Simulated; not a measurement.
All numbers below come from DFT PBE, scalar-relativistic, plane waves, PAW. All cells share a 420 eV cutoff and Γ-centred k meshes spaced at most about 0.3 Å⁻¹ (about 0.25 or finer for metals, 2π included). No spin polarisation.

Each guess is relaxed in cell and atoms at zero pressure, on a coarse mesh first where it starts far from rest and then on a converged one. The steps can't lower the symmetry of the start, but it can rise. Energies are static (0 K, no zero-point motion).

Two unrelaxed guesses for Zn5S3O2:

A.

```yaml
crystal:
  lattice:
    - [-1.79009, 1.79009, 12.65783]
    - [1.79009, -1.79009, 12.65783]
    - [1.79009, 1.79009, -12.65783]
  atoms:
    - { symbol: Zn, position: [0.70000, 0.70000, 0.00000] }
    - { symbol: Zn, position: [0.10000, 0.10000, 0.00000] }
    - { symbol: Zn, position: [0.50000, 0.50000, 0.00000] }
    - { symbol: Zn, position: [0.90000, 0.90000, 0.00000] }
    - { symbol: Zn, position: [0.30000, 0.30000, 0.00000] }
    - { symbol: S, position: [0.05000, 0.55000, 0.50000] }
    - { symbol: S, position: [0.45000, 0.95000, 0.50000] }
    - { symbol: S, position: [0.25000, 0.75000, 0.50000] }
    - { symbol: O, position: [0.85000, 0.35000, 0.50000] }
    - { symbol: O, position: [0.65000, 0.15000, 0.50000] }
```

B.

```yaml
crystal:
  lattice:
    - [1.79009, 1.03351, 14.61600]
    - [-1.79009, 1.03351, 14.61600]
    - [0.00000, -2.06701, 14.61600]
  atoms:
    - { symbol: Zn, position: [0.40000, 0.40000, 0.40000] }
    - { symbol: Zn, position: [0.00000, 0.00000, 0.00000] }
    - { symbol: Zn, position: [0.60000, 0.60000, 0.60000] }
    - { symbol: Zn, position: [0.20000, 0.20000, 0.20000] }
    - { symbol: Zn, position: [0.80000, 0.80000, 0.80000] }
    - { symbol: S, position: [0.90000, 0.90000, 0.90000] }
    - { symbol: S, position: [0.50000, 0.50000, 0.50000] }
    - { symbol: S, position: [0.10000, 0.10000, 0.10000] }
    - { symbol: O, position: [0.70000, 0.70000, 0.70000] }
    - { symbol: O, position: [0.30000, 0.30000, 0.30000] }
```

Question: Where do they end, and which end is lower?

Answer: A ends lower, by 285 meV/atom. A: I-4m2 at 16.2 Å³/atom → I-4m2 at 16.6 Å³/atom; B: R-3m at 16.2 Å³/atom → R-3m at 13.8 Å³/atom. Counting O or S atoms around Zn (for each partner element, those within 1.25 times its shortest distance or 1.15 times the sum of covalent radii, where it is the nearest in units of that sum or under 1.3; the shortest distance is added where it exceeds 1.18 times the sum of covalent radii; a slash parts the counts of unlike sites), the end of A has Zn 4 and the end of B has Zn 6/6 from 2.3 Å. End of A. Conventional cell: a = 3.649 Å, c = 24.987 Å. Zn on a site of symmetry 2mm has 2 O at 2.07 Å and 2 S at 2.31 Å; S on a site of symmetry 2mm has 4 Zn at 2.32 Å; O has 4 Zn at 2.07 Å; 3 more sites not described. End of B. Conventional cell: a = 3.416 Å, c = 41.122 Å. Zn on a site of symmetry 3m has 3 O at 2.29 Å and 3 S at 2.48 Å; around S on a site of symmetry 3m lie 6 Zn at 2.48–2.49 Å; O is surrounded by 6 Zn at 2.27–2.29 Å; 3 more sites not described.

Cells without such a test can be saddle points. Shaken at random and relaxed again, the end of A came back. Neither end is the lowest form computed: that has S and O ordered on zinc blende sites, space group Imm2 (No. 44) and lies 15 meV/atom below the better end. Some types were kept out of the candidates beforehand, so the set may lack a known form.
